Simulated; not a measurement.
Relaxed sheet of LaSCl:

```
CELL_PARAMETERS angstrom
4.09540 0.00000 0.00000
-2.04770 3.54672 0.00000
0.00000 0.00000 32.00000
ATOMIC_POSITIONS crystal
La 0.00000 0.00000 0.50470
S 0.33333 0.66667 0.54949
Cl 0.33333 0.66667 0.44581
```

Theory: DFT PBE+D3(BJ), scalar-relativistic, plane waves, PAW. Settings: cutoff 420 eV, Γ-centred mesh 6×6×1 on the computed 3-atom cell, Gaussian smearing of 0.02 eV; no spin polarisation. No periodic images along c.

Atoms relax at each strain; gaps are the least on the k mesh and, where one was run, the band path; stress is positive in compression. Unstrained, the thickness is 3.318 Å; its gap was read on the k mesh alone and doesn't compare with the rows, so it is left out.

Under biaxial strain:

```json
{"strain (%)": "-4", "ΔE (meV/cell)": "88.3", "σxx (N/m)": "2.58", "σyy (N/m)": "2.58", "gap": "2.68 eV", "thickness (Å)": "3.426"}
{"strain (%)": "-2", "ΔE (meV/cell)": "?", "σxx (N/m)": "?", "σyy (N/m)": "?", "gap": "?", "thickness (Å)": "?"}
{"strain (%)": "+2", "ΔE (meV/cell)": "20.6", "σxx (N/m)": "-1.11", "σyy (N/m)": "-1.11", "gap": "2.59 eV", "thickness (Å)": "3.271"}
{"strain (%)": "+4", "ΔE (meV/cell)": "81.1", "σxx (N/m)": "-2.11", "σyy (N/m)": "-2.11", "gap": "2.47 eV", "thickness (Å)": "3.230"}
{"strain (%)": "+7", "ΔE (meV/cell)": "241.0", "σxx (N/m)": "-3.41", "σyy (N/m)": "-3.41", "gap": "2.27 eV", "thickness (Å)": "3.179"}
```

(1) Fill in the missing row.

Spin-orbit coupling is left out, which matters for the bands of heavy elements. Empty f levels come out too low without a Hubbard U and can form the conduction band's edge or flat bands above it. The sheet is a generated trial structure of the 1H type, which may not exist.

Answers

(1) ΔE (meV/cell): 21.7, σxx (N/m): 1.23, σyy (N/m): 1.23, gap: 2.70 eV, thickness (Å): 3.369.

The stresses at ±2 % give slopes of 58 (xx) and 58 N/m (yy), which are C11 + C12 and C22 + C12 of the sheet. The energy agrees: (ΔE₊ + ΔE₋)/(ε²·A) with A = 14.53 Å² is 117 N/m, against their sum of 117 N/m.

Wall time of the runs with 3 atoms in the input, where recorded: PBE+D3(BJ) cell relaxation, 8.3 s; PBE+D3(BJ) relaxation (5 runs), 18 to 25 s each. They ran on 2 threads of Arm Neoverse V1. Launch command: `dft run input.yaml --threads 2 --pin off --max-ram 5632MiB --backend cpu --events-out ev --progress --plain --runs-dir out`. Each time covers all that its run computed. The hosts were shared with other jobs. The program was a development build.
